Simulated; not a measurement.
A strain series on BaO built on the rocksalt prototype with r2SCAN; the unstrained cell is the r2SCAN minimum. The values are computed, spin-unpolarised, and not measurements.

Input of the unstrained run:
```yaml
crystal:
  lattice:
    - [0.0, 2.7719426837, 2.7719426837]
    - [2.7719426837, 0.0, 2.7719426837]
    - [2.7719426837, 2.7719426837, 0.0]
  atoms:
    - { symbol: Ba, position: [0.0, 0.0, 0.0] }
    - { symbol: O, position: [0.5, 0.5, 0.5] }
kpoints:
  mp_grid: { grid: [8, 8, 8] }
  band_path:
    path:
      - [0.0, 0.0, 0.0]
      - [0.5, 0.0, 0.5]
      - [0.625, 0.25, 0.625]
      - [0.375, 0.375, 0.75]
      - [0.5, 0.5, 0.5]
      - [0.5, 0.25, 0.75]
    npoints: 1
hamiltonian:
  xc: r2scan
scf:
  occupations: { method: fixed }
  n_extra_bands: 4
output:
  forces: true
  stress: true
  eigenvalues: true
```

Its main results, and the levels near the gap at the points of the path (eV from the Fermi energy, bands numbered from 0, names kept under strain):
```
Crystal: 2 atoms, lattice volume = 42.597 Å³
Basis set: ecut = 500 eV, 1067 PW (Γ)
Symmetry: 48 space group operations
Space group: Fm-3m (ITA 225)
k-points: 29 of 512
Free energy (F): -6535.961964 eV
Fermi energy:    8.315181 eV
--- Stress (GPa, compression-positive) ---
        0.004891       0.000000       0.000000
        0.000000       0.004891       0.000000
        0.000000       0.000000       0.004891
  P = ⅓ Tr σ = 0.0049 GPa (0.049 kbar)
```
```tsv
point	band_5	band_6	band_7	band_8	band_9	band_10
Γ	-0.468	-0.468	-0.468	4.180	5.182	5.182
X	-0.231	-0.231	0.000	2.376	6.606	9.004
U	-0.939	-0.778	-0.151	3.767	6.821	7.624
K	-0.939	-0.778	-0.151	3.767	6.821	7.624
L	-1.936	-1.485	-1.485	5.345	7.698	7.698
W	-1.353	-0.219	-0.219	4.922	4.922	7.473
```

Epitaxial -4.0 % in the xy plane, free normal strain +3.25 %. The input changes in these blocks:
```yaml
crystal:
  lattice:
    - [0.0, 2.6610649763, 2.8620924234]
    - [2.6610649763, 0.0, 2.8620924234]
    - [2.6610649763, 2.6610649763, 0.0]
  atoms:
    - { symbol: Ba, position: [0.0, 0.0, 0.0] }
    - { symbol: O, position: [0.5, 0.5, 0.5] }
```

```
Crystal: 2 atoms, lattice volume = 40.534 Å³
Basis set: ecut = 500 eV, 1015 PW (Γ)
Symmetry: 16 space group operations
Space group: I4/mmm (ITA 139)
k-points: 59 of 512
Free energy (F): -6535.888275 eV
Fermi energy:    9.192394 eV
--- Stress (GPa, compression-positive) ---
        7.646652       0.000000       0.000000
        0.000000       7.646652       0.000000
        0.000000       0.000000       0.022168
  P = ⅓ Tr σ = 5.1052 GPa (51.052 kbar)
```
```tsv
point	band_5	band_6	band_7	band_8	band_9	band_10
Γ	-1.007	-0.675	-0.675	4.038	4.638	5.196
X	-0.764	-0.246	0.000	1.975	6.607	8.823
U	-1.325	-1.006	-0.165	3.420	6.596	7.675
K	-1.266	-1.134	-0.676	3.757	6.885	7.640
L	-2.323	-1.946	-1.917	5.204	7.636	7.793
W	-1.793	-0.768	-0.320	4.860	5.025	7.368
```

r2SCAN: the gap goes from 2.376 to 1.975 eV (-0.401 eV).

Uniaxial +1.0 % along [111], other directions held. The input changes in these blocks:
```yaml
crystal:
  lattice:
    - [0.0184796179, 2.7904223016, 2.7904223016]
    - [2.7904223016, 0.0184796179, 2.7904223016]
    - [2.7904223016, 2.7904223016, 0.0184796179]
  atoms:
    - { symbol: Ba, position: [0.0, 0.0, 0.0] }
    - { symbol: O, position: [0.5, 0.5, 0.5] }
```

```
Crystal: 2 atoms, lattice volume = 43.023 Å³
Basis set: ecut = 500 eV, 1067 PW (Γ)
Symmetry: 12 space group operations
Space group: R-3m (ITA 166)
k-points: 65 of 512
Free energy (F): -6535.960362 eV
Fermi energy:    8.179453 eV
--- Stress (GPa, compression-positive) ---
       -0.737797      -0.236467      -0.236467
       -0.236467      -0.737797      -0.236467
       -0.236467      -0.236467      -0.737797
  P = ⅓ Tr σ = -0.7378 GPa (-7.378 kbar)
```
```tsv
point	band_5	band_6	band_7	band_8	band_9	band_10
Γ	-0.445	-0.435	-0.435	4.133	5.110	5.226
X	-0.215	-0.213	0.000	2.409	6.565	8.969
U	-0.910	-0.740	-0.147	3.759	6.820	7.564
K	-0.910	-0.740	-0.147	3.759	6.820	7.564
L	-1.888	-1.413	-1.413	5.318	7.623	7.623
W	-1.312	-0.214	-0.207	4.910	4.942	7.428
```

r2SCAN: the gap goes from 2.376 to 2.409 eV (+0.033 eV).

Epitaxial +3.0 % in the plane normal to [111], free normal strain -2.67 %. The input changes in these blocks:
```yaml
crystal:
  lattice:
    - [-0.1047383347, 2.7503626295, 2.7503626295]
    - [2.7503626295, -0.1047383347, 2.7503626295]
    - [2.7503626295, 2.7503626295, -0.1047383347]
  atoms:
    - { symbol: Ba, position: [0.0, 0.0, 0.0] }
    - { symbol: O, position: [0.5, 0.5, 0.5] }
```

```
Crystal: 2 atoms, lattice volume = 43.986 Å³
Basis set: ecut = 500 eV, 1133 PW (Γ)
Symmetry: 12 space group operations
Space group: R-3m (ITA 166)
k-points: 65 of 512
Free energy (F): -6535.932551 eV
Fermi energy:    7.881088 eV
--- Stress (GPa, compression-positive) ---
       -2.394590       1.197315       1.197315
        1.197315      -2.394590       1.197315
        1.197315       1.197315      -2.394590
  P = ⅓ Tr σ = -2.3946 GPa (-23.946 kbar)
```
```tsv
point	band_5	band_6	band_7	band_8	band_9	band_10
Γ	-0.375	-0.375	-0.321	4.024	4.948	4.948
X	-0.177	-0.167	0.000	2.479	6.437	8.911
U	-0.862	-0.725	-0.132	3.952	6.666	7.478
K	-0.862	-0.725	-0.132	3.952	6.666	7.478
L	-1.846	-1.459	-1.459	5.386	7.848	7.848
W	-1.211	-0.213	-0.167	4.857	5.028	7.294
```

r2SCAN: the gap goes from 2.376 to 2.479 eV (+0.103 eV).

Isotropic +4.0 % on every length. The input changes in these blocks:
```yaml
crystal:
  lattice:
    - [0.0, 2.882820391, 2.882820391]
    - [2.882820391, 0.0, 2.882820391]
    - [2.882820391, 2.882820391, 0.0]
  atoms:
    - { symbol: Ba, position: [0.0, 0.0, 0.0] }
    - { symbol: O, position: [0.5, 0.5, 0.5] }
```

```
Crystal: 2 atoms, lattice volume = 47.916 Å³
Basis set: ecut = 500 eV, 1243 PW (Γ)
Symmetry: 48 space group operations
Space group: Fm-3m (ITA 225)
k-points: 29 of 512
Free energy (F): -6535.835779 eV
Fermi energy:    6.830999 eV
--- Stress (GPa, compression-positive) ---
       -6.819482       0.000000       0.000000
        0.000000      -6.819482       0.000000
        0.000000       0.000000      -6.819482
  P = ⅓ Tr σ = -6.8195 GPa (-68.195 kbar)
```
```tsv
point	band_5	band_6	band_7	band_8	band_9	band_10
Γ	-0.166	-0.166	-0.166	3.651	5.182	5.182
X	-0.056	-0.056	0.000	2.688	6.125	8.534
U	-0.659	-0.476	-0.098	3.894	6.538	7.040
K	-0.659	-0.476	-0.098	3.894	6.538	7.040
L	-1.515	-1.000	-1.000	5.183	7.316	7.316
W	-0.925	-0.128	-0.128	4.908	4.908	6.943
```

r2SCAN: the gap goes from 2.376 to 2.688 eV (+0.312 eV).

Spin-orbit coupling is left out.

Time and hardware: 5 timed runs behind this (r2SCAN single point; inputs of 2 atoms) took 7.8 to 11 s of wall time each (median 9.9 s), on 2 threads (processor not recorded). The program was a development build.
